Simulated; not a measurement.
**Ti3ReNi: from a trial structure to a relaxed crystal**

Method: DFT PBE, scalar-relativistic, plane waves, PAW. Cutoff 420 eV, Γ-centred k mesh, Gaussian smearing, no spin polarisation in the final step.

The start puts Ti3ReNi on the cubic perovskite structure type (Pm-3m, No. 221), with Re in place of Sr, Ni in place of Ti, Ti in place of O, at a guessed volume.

```yaml
crystal:
  lattice:
    - [4.00312, 0.00000, 0.00000]
    - [0.00000, 4.00312, 0.00000]
    - [0.00000, 0.00000, 4.00312]
  atoms:
    - { symbol: Ti, position: [0.00000, 0.50000, 0.50000] }
    - { symbol: Ti, position: [0.50000, 0.00000, 0.50000] }
    - { symbol: Ti, position: [0.50000, 0.50000, 0.00000] }
    - { symbol: Ni, position: [0.50000, 0.50000, 0.50000] }
    - { symbol: Re, position: [0.00000, 0.00000, 0.00000] }
```

Steps on the 4×4×4 mesh (5 atoms). 8 of 8 steps are shown, and the free energy counts from the last. Trial steps that were taken back and renewals of the plane-wave basis can be among the rows.

```tsv
step	ΔF (meV/atom)	V (Å³/atom)	P (GPa)
1	786.6	12.83	73.54
2	190.9	14.80	28.22
3	28.1	16.36	6.95
4	14.3	16.94	0.94
5	14.1	17.04	0.04
6	1.0	17.04	1.59
7	0.1	17.20	0.23
8	0.0	17.20	0.21
```

A final relaxation ran on a 8×8×8 mesh. The relaxed crystal, Pm-3m (No. 221):

```cif
data_structure
_symmetry_space_group_name_H-M 'Pm-3m'
_symmetry_Int_Tables_number 221
_cell_length_a 4.4149
_cell_length_b 4.4149
_cell_length_c 4.4149
_cell_angle_alpha 90.000
_cell_angle_beta 90.000
_cell_angle_gamma 90.000
_cell_volume 86.05
loop_
_atom_site_label
_atom_site_type_symbol
_atom_site_symmetry_multiplicity
_atom_site_Wyckoff_symbol
_atom_site_fract_x
_atom_site_fract_y
_atom_site_fract_z
_atom_site_occupancy
Ti1 Ti 3 c 0.00000 0.50000 0.50000 1
Ni1 Ni 1 b 0.50000 0.50000 0.50000 1
Re1 Re 1 a 0.00000 0.00000 0.00000 1
```

```yaml
Volume_per_atom: 17.21 Å³
Density: 7.50 g/cm³
Energy_over_the_elements: 0.63 eV/atom
Gap_on_the_8×8×8_mesh: 0 eV (a metal)
```

Formation energies are uncorrected and refer to the elements' standard structures at the same level.

The final run used a 8×8×8 mesh on its 5-atom cell and 0.10 eV smearing. The k mesh leaves about 4 meV/atom of noise in metals. Spin–orbit coupling is left out.

A later test with randomly moved atoms lowered the energy by 631 meV/atom on a coarse mesh, so it isn't stable against such moves and is likely a saddle point held by symmetry.

Cost: 6 runs of about 18 core-minutes in all, on Oxide Virtual Turin-like Processor (Zen 5) (shared hosts).